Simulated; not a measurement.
Computed with an electronic-structure code, DFT PBE, scalar-relativistic, plane waves, PAW. All cells share a 420 eV cutoff and Γ-centred k meshes spaced at most about 0.3 Å⁻¹ (about 0.25 or finer for metals, 2π included). No spin polarisation.

These are static total energies at zero pressure.

Compare these two cells of Bi3O, each relaxed at this level.

A.

```
CELL_PARAMETERS angstrom
4.96427 0.00000 0.00000
0.00000 4.96427 0.00000
0.00000 0.00000 4.96427
ATOMIC_POSITIONS crystal
Bi 0.00000 0.50000 0.50000
Bi 0.50000 0.00000 0.50000
Bi 0.50000 0.50000 0.00000
O 0.50000 0.50000 0.50000
```

B.

```
CELL_PARAMETERS angstrom
3.65300 2.10906 2.68417
-3.65300 2.10906 2.68417
0.00000 -4.21813 2.68417
ATOMIC_POSITIONS crystal
Bi 0.03443 0.52713 0.59858
Bi 0.52713 0.59858 0.03443
Bi 0.59858 0.03443 0.52713
O 0.33967 0.33967 0.33967
```

Question: Which is lower in energy, and by how much?

Answer: B is lower, by 182 meV/atom. A has the anti-ReO3 type, space group Pm-3m (No. 221), 30.6 Å³/atom and no gap on its mesh; B has space group R3 (No. 146), 31.0 Å³/atom and no gap. Counting Bi atoms around O (those within 1.25 times the shortest such distance or 1.15 times the sum of covalent radii), A has O 6 and B has O 3. In A, Bi is surrounded by 2 O at 2.48 Å; O has 6 Bi at 2.48 Å. In B, around Bi lie 1 O at 2.28 Å and 2 Bi at 3.16 Å; O is surrounded by 3 Bi at 2.28 Å. Origin: A, invented; B, invented, then shaken at random and relaxed again. Shaken at random and relaxed again, A falls into B, 182 meV/atom lower, so it is a saddle point or a shallow minimum.

These runs have no spin–orbit coupling, which can matter for Bi. In Pm-3m, R3 an odd number of electrons in the primitive cell allows no gap without spin; a larger cell or a magnetic state could open one. Cells without such a test can be saddle points.
